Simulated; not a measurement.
EuBr2 (MoSi2-type structure)

Level of theory: DFT, PBE+U (U_eff = 6 eV on Eu 4f), scalar-relativistic, collinear spin; plane waves to 420 eV with PAW datasets, Γ-centred 6×6×6 mesh, 0.05 eV Gaussian smearing; PAW files: the program's generated set soft_2.

```
CELL_PARAMETERS angstrom
-1.92652 1.92652 7.20697
1.92652 -1.92652 7.20697
1.92652 1.92652 -7.20697
ATOMIC_POSITIONS crystal
Eu 0.00000 0.00000 0.00000
Br 0.38028 0.38028 0.00000
Br 0.61972 0.61972 0.00000
```

This is a trial structure made by placing the elements on a prototype's sites, so it needn't be the stable form.

Starting moments: Eu 7.6 μB on each such atom, all parallel.

The open shells were started in several ways at this geometry:
- carried from the relaxation
- from atoms, symmetry kept, no search for lower states
- from atoms, default search
- from atoms, wider search

Question: Do they end in different states?

Answer: No. All 4 end within 0.5 meV/atom, with a gap of 2.07 eV, spin moments Eu 6.94 μB and occupations Eu1 up: 1.00 1.00 1.00 1.00 1.00 1.00 1.00; Eu1 down: 0.00 0.00 0.00 0.00 0.00 0.00 0.00.

Scalar-relativistic only: spin–orbit splittings of the heavy atoms' levels are missing. Site moments are of spin, integrated over atomic spheres. The structure is built of weakly bound layers, and this functional has no dispersion term, so their spacing and all that hangs on it (volume, the soft elastic constants, low modes, dielectric constants) are poorly given.

Timing: 5 of the runs behind this (inputs of 3 atoms) took 9.8 to 88 s of wall time each (median 63 s), on 2 threads of Arm Neoverse N1. Launch command: `dft run input.yaml --threads 2 --pin off --max-ram 2662MiB --backend cpu --events-out ev --progress --plain --runs-dir out`. The hosts were shared with other jobs. The program was a development build.
